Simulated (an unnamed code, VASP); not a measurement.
# Two plane-wave programs on Ir

The input POSCAR:

```
Ir
1.0
    3.4412818680      0.0000000000      0.0000000000
   -1.7206409340      2.9802375193      0.0000000000
    0.0000000000      0.0000000000      5.6781150822
Ir
4
Direct
    0.3333333333      0.6666666667      0.4375000000
    0.6666666667      0.3333333333      0.9375000000
    0.6666666667      0.3333333333      0.5625000000
    0.3333333333      0.6666666667      0.0625000000
```

The input INCAR.step1:

```
PREC = Accurate ; ENCUT = 600
ISMEAR = 0 ; SIGMA = 0.1
LREAL = False ; LASPH = True
NELM = 100 ; GGA = PE
ALGO = Normal ; EDIFF = 1E-4
LWAVE = True ; LCHARG = False
```

INCAR.step2

```
PREC = Accurate ; ENCUT = 600
EDIFF = 1E-7 ; ISMEAR = 0
SIGMA = 0.1 ; LREAL = False
LASPH = True ; NELM = 100
ALGO = Normal ; ISIF = 3
LWAVE = False ; LCHARG = False
METAGGA = R2SCAN ; LMIXTAU = True
IBRION = 2 ; NSW = 90
EDIFFG = -0.04 ; ISTART = 1
```

KPOINTS

```
Automatic mesh
0
Gamma
  6 6 4
```

Input for the unnamed code:

```yaml
crystal:
  lattice:
    - [3.441281868, 0.0, 0.0]
    - [-1.720640934, 2.9802375193, 0.0]
    - [0.0, 0.0, 5.6781150822]
  atoms:
    - { symbol: Ir, position: [0.3333333333, 0.6666666667, 0.4375] }
    - { symbol: Ir, position: [0.6666666667, 0.3333333333, 0.9375] }
    - { symbol: Ir, position: [0.6666666667, 0.3333333333, 0.5625] }
    - { symbol: Ir, position: [0.3333333333, 0.6666666667, 0.0625] }
basis:
  ecutwfc: 500
kpoints:
  mp_grid: { grid: [6, 6, 4] }
hamiltonian:
  xc: r2scan
scf:
  occupations: { method: gaussian, width: 0.1 }
  lower_state_search: "off"
output:
  forces: true
  stress: true
  eigenvalues: true
relax:
  adjacent_minimum: "off"
  f_tol: 0.04
  max_steps: 70
  cell: { stress_tol: 0.4 }
```

Alike in both runs: task relaxation of cell and atoms; functional r2SCAN; k mesh 6 × 6 × 4; occupations gaussian, width 0.1 eV; no spin polarisation.

|  | VASP | unnamed code |
| --- | --- | --- |
| version | VASP 6.6.1 | unnamed code |
| potentials or method | VASP PAW PBE potentials, release 64 (Ir) | scalar-relativistic, plane waves, PAW |
| plane-wave cutoff (eV) | 600 | 500 |
| valence electrons in the cell | 36 | 68 |

VASP gave:

```
gap on the k mesh at the Fermi level, each at its own relaxed structure (eV) : none
relaxed volume (Å³/atom)                                                     : 21.23
relaxed cell length with the largest relative difference (Å)                 : 6.304
energy change over the relaxation (meV/atom)                                 : -2556
```

Q: What did the unnamed code give for the same quantities?

A: gap on the k mesh at the Fermi level, each at its own relaxed structure (eV): none; relaxed volume (Å³/atom): 21.20; relaxed cell length with the largest relative difference (Å): 6.295; energy change over the relaxation (meV/atom): -2674.

A gap of «none» marks a metal or a gap that the smearing closes. The two sets of potentials don't hold the same shells in valence.

Caveats: the volume moved by over 15 %; the PAW data sets were made with another functional, which shifts forces and pressure a little (VASP). Spin-orbit coupling is left out, which matters for the levels of Ir.
